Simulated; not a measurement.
## Two states of EuH$_{3}$Pd

```
Pd H Eu
1.0
     3.73635   -0.00094   -0.02944
    -0.00094    3.86526    0.01799
    -0.02944    0.01799    3.88405
Pd H Eu
1 3 1
Direct
  0.06645 0.99525 0.02082
  0.46788 0.98658 0.96838
  0.96879 0.50497 0.93826
  0.97603 0.04749 0.54049
  0.53240 0.50610 0.53244
```

Method: r2SCAN, with U_eff = 6.04 eV on Eu f, U_eff = 1.94 eV on Pd d (all-electron-ortho-atomic projectors); PAW, plane waves to 500 eV, 5×5×5 (shifted by 0.5, 0.5, 0.5 steps) mesh, gaussian occupations (width 0.0892 eV), atoms fixed.

State A: no moments (no spin polarisation). State B: Eu5 down (collinear spin).

Which state is lower, and how do they differ?

State B is lower by 1641.8 meV an atom at zero smearing.

| state | free energy (meV/atom) | largest moment in a small sphere (μB) | net moment (μB/cell) | gap on mesh (eV) | pressure (GPa) | largest force (eV/Å) |
| --- | --- | --- | --- | --- | --- | --- |
| A | 1642.1 | 0.00 | 0.00 | 0.17 | -2.6 | 2.31 |
| B | 0.0 | 6.65 | 7.16 | metal | 4.1 | 3.32 |

Origin: a strained cell with displaced atoms, so it need not be a known compound. Caveats: the k mesh is coarse if the cell is a metal; atoms or cell far from equilibrium; open f shell without moments; an odd or shifted mesh can miss the band edges, so this level's true gap may be smaller; the gap is not wide against the smearing.

Of two timed runs behind this (inputs of 5 atoms), the shorter needed 2 min of wall time and the longer 2.8 min, on one thread (processor not recorded). The program was a development build.
